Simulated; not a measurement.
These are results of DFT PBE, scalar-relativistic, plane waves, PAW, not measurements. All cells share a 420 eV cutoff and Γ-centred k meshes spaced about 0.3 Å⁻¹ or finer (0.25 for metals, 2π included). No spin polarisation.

All energies are static (0 K, no zero-point motion).

Compare these two cells of Li₅Ge₂N, each relaxed at this level.

A.

Space group R-3m:H (No. 166). a = 4.016 Å, b = 4.016 Å, c = 25.145 Å, α = 90.00°, β = 90.00°, γ = 120.00°
| atom | site | symmetry | x | y | z |
| --- | --- | --- | --- | --- | --- |
| Li | 6c | 3m | 0.6667 | 0.3333 | 0.7586 |
| Li | 6c | 3m | 0.0000 | 0.0000 | 0.8243 |
| Li | 3a | -3m | 0.0000 | 0.0000 | 0.0000 |
| Ge | 6c | 3m | 0.0000 | 0.0000 | 0.6964 |
| N | 3b | -3m | 0.6667 | 0.3333 | 0.8333 |

B.

Space group Pmmm (No. 47). a = 3.842 Å, b = 5.325 Å, c = 6.062 Å, α = 90.00°, β = 90.00°, γ = 90.00°
| atom | site | symmetry | x | y | z |
| --- | --- | --- | --- | --- | --- |
| Li | 1a | mmm | 0.0000 | 0.0000 | 0.0000 |
| Li | 4v | m.. | 0.5000 | 0.2393 | 0.7631 |
| Ge | 1c | mmm | 0.0000 | 0.0000 | 0.5000 |
| Ge | 1g | mmm | 0.0000 | 0.5000 | 0.5000 |
| N | 1b | mmm | 0.5000 | 0.0000 | 0.0000 |

Task: Which would you expect to be lower, and how large is the difference?

Result: They are level within the accuracy (3 meV/atom apart, with A the lower in these runs). A has space group R-3m (No. 166), 14.6 Å³/atom and no gap on its mesh; B has space group Pmmm (No. 47), 15.5 Å³/atom and no gap. Counting Ge or Li atoms around N (for each partner element, those within 1.25 times its shortest distance or 1.15 times the sum of covalent radii, where it is the nearest in units of that sum or under 1.3; a plus sign parts groups by distance over the sum of covalent radii), A has N 2+6 and B has N 6. In A, Li on a site of symmetry 3m has 1 N at 1.88 Å and 3 Ge at 2.80 Å; Ge has 3 Li at 2.44 Å, 3 Ge at 2.76 Å and 3 Li at 2.80 Å; N has 2 Li at 1.88 Å and 6 Li at 2.33 Å; 2 more sites not described. In B, around Li on a site of symmetry mmm lie 2 N at 1.92 Å, 8 Li at 2.72 Å and 2 Ge at 3.03 Å; Ge on its first site has 2 Ge at 2.66 Å, 8 Li at 2.80 Å and 2 Li at 3.03 Å; around N lie 6 Li at 1.92 Å; 2 more sites not described. Both come from trial cells of a structure search, whose lowest cell (Cm, 14.3 Å³/atom) lies 88 meV/atom below the lower of the two.

For metals, differences of a few meV/atom aren't resolved. With atoms moved at random, A came back. B had no clear such test and can be a saddle point. Some types were kept out of the candidates beforehand, so the set may lack a known form.

Cost: 3 of the runs behind this (PBE cell relaxation; inputs of 8 atoms) needed 35 s to 1.9 min of wall time each, on one thread of AMD EPYC 9R45 (Zen 5). Launch command: `dft run input.yaml --threads 1 --pin off --max-ram 2560MiB --backend cpu --events-out ev --progress --plain --runs-dir out`. The hosts were shared, so the times are rough. The program was a development build.
